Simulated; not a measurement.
This guess for K₃HF₄ is about to be relaxed.

```
CELL_PARAMETERS angstrom
3.69293 -5.11825 0.00000
3.69293 5.11825 0.00000
0.00000 0.00000 3.62716
ATOMIC_POSITIONS crystal
K 0.50000 0.00000 0.00000
K 0.50000 0.50000 0.50000
K 0.00000 0.50000 0.00000
H 0.00000 0.00000 0.50000
F 0.77827 0.77827 0.00000
F 0.78090 0.21910 0.50000
F 0.22173 0.22173 0.00000
F 0.21910 0.78090 0.50000
```

Theory: DFT PBE, scalar-relativistic, plane waves, PAW. Cutoff 420 eV, Gaussian smearing, Γ-centred meshes. Cell and atoms relax first on a coarse mesh, the cell is then made exact in the group found at 0.06 to 0.08 Å, and last on a converged mesh; the steps can't lower the symmetry of their start. No spin polarisation.

A guess keeps its type if space group and coordination stay and the shape of the cell changes little (axis ratios within about 15 %, angles within 6°); the volume may change.

Task: Does it keep its structure type, or change into something else?

Result: It doesn't keep its type. The symmetry stays Cmmm (No. 65). The volume per atom grows by 32.0 %, from 17.1 to 22.6 Å³. The shortest distance goes from 2.24 Å (H–F) to 1.17 Å (H–F). Counting neighbours within 15 % of an atom's shortest distance, the start has F 1/6, H 6, K 6 and the end F 1/4, H 2, K 2/4. In detail, at the end K on a site of symmetry 2/m has 2 F at 2.41 Å; H has 2 F at 1.17 Å; F on a site of symmetry m2m is surrounded by 2 K at 2.41 Å, 2 K at 2.56 Å and 1 F at 3.05 Å; 2 more sites not described.

```cif
data_structure
_symmetry_space_group_name_H-M 'P 1'
_symmetry_Int_Tables_number 1
_cell_length_a 6.6527
_cell_length_b 6.6527
_cell_length_c 4.1173
_cell_angle_alpha 90.000
_cell_angle_beta 90.000
_cell_angle_gamma 96.631
_cell_volume 181.01
loop_
_atom_site_label
_atom_site_type_symbol
_atom_site_fract_x
_atom_site_fract_y
_atom_site_fract_z
_atom_site_occupancy
K1 K 0.00000 0.50000 0.00000 1
K2 K 0.50000 0.50000 0.50000 1
K3 K 0.50000 0.00000 0.00000 1
H1 H 0.00000 0.00000 0.50000 1
F1 F 0.34648 0.65352 0.00000 1
F2 F 0.86825 0.86825 0.50000 1
F3 F 0.65352 0.34648 0.00000 1
F4 F 0.13175 0.13175 0.50000 1
```

The last run used a 4×4×6 mesh (in the run's order of axes) for its 8-atom cell and Gaussian smearing of 0.02 eV. With its atoms moved at random it went lower on a coarse mesh, which no converged run confirmed. Another cell of the same search, in Pm, lies 91 meV/atom lower, so this cell isn't the stable form at this level.

In counts of neighbours, a slash parts the counts of unlike sites.

Time and hardware: 3 of the runs behind this (PBE cell relaxation; inputs of 8 atoms) took 48 s to 2.4 min of wall time each, on one thread of Intel Xeon Platinum 8259CL (Skylake/Cascade Lake). Launch command: `dft run input.yaml --threads 1 --pin off --max-ram 2560MiB --backend cpu --events-out ev --progress --plain --runs-dir out`. The hosts were shared with other jobs. The program was a development build.
